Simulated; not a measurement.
# Relaxing HfAs₃

All numbers below come from DFT r2SCAN, scalar-relativistic, plane waves, PAW. Cutoff 500 eV, Γ-centred k mesh, Gaussian smearing, no spin polarisation in the final step.

The start puts HfAs₃ on the BiF3 (D0_3) structure type (Fm-3m, No. 225), with Hf in place of Bi, As in place of F, at a guessed volume.

```
Hf As
1.0
     0.00000    3.60418    3.60418
     3.60418    0.00000    3.60418
     3.60418    3.60418    0.00000
Hf As
1 3
Direct
  0.00000 0.00000 0.00000
  0.50000 0.50000 0.50000
  0.25000 0.25000 0.25000
  0.75000 0.75000 0.75000
```

Steps on the 4×4×4 mesh (4 atoms). 5 of 5 steps are shown, and the free energy counts from the last. Trial steps that were taken back and renewals of the plane-wave basis can be among the rows.

```csv
step,ΔF (meV/atom),V (Å³/atom),P (GPa)
1,221.4,23.41,-13.71
2,19.4,20.15,-5.10
3,1.8,18.62,2.08
4,-0.4,19.03,-0.26
5,0.0,19.03,-0.27
```

A final relaxation ran on a 12×12×12 mesh. The relaxed crystal, Fm-3m (No. 225):

```cif
data_structure
_symmetry_space_group_name_H-M 'Fm-3m'
_symmetry_Int_Tables_number 225
_cell_length_a 6.7222
_cell_length_b 6.7222
_cell_length_c 6.7222
_cell_angle_alpha 90.000
_cell_angle_beta 90.000
_cell_angle_gamma 90.000
_cell_volume 303.76
loop_
_atom_site_label
_atom_site_type_symbol
_atom_site_symmetry_multiplicity
_atom_site_Wyckoff_symbol
_atom_site_fract_x
_atom_site_fract_y
_atom_site_fract_z
_atom_site_occupancy
Hf1 Hf 4 a 0.00000 0.00000 0.00000 1
As1 As 4 b 0.50000 0.00000 0.00000 1
As2 As 8 c 0.25000 0.75000 0.75000 1
```

For HfAs₃, the volume per atom is 18.98 Å³ and the density is 8.82 g/cm³. The energy over the elements is 0.14 eV/atom. The gap on the 12×12×12 mesh is 0 eV (a metal).

Formation energies are uncorrected and refer to the elements' standard structures at the same level.

The final run used a 12×12×12 mesh on its 4-atom cell and 0.10 eV smearing. The k mesh leaves about 4 meV/atom of noise in metals. Spin–orbit coupling is left out.

Symmetry constrained the relaxation, so the result can be a saddle point.

Cost: 3 runs of about 0.79 core-minutes in all, on AMD EPYC 9B45 (Zen 5) (shared hosts).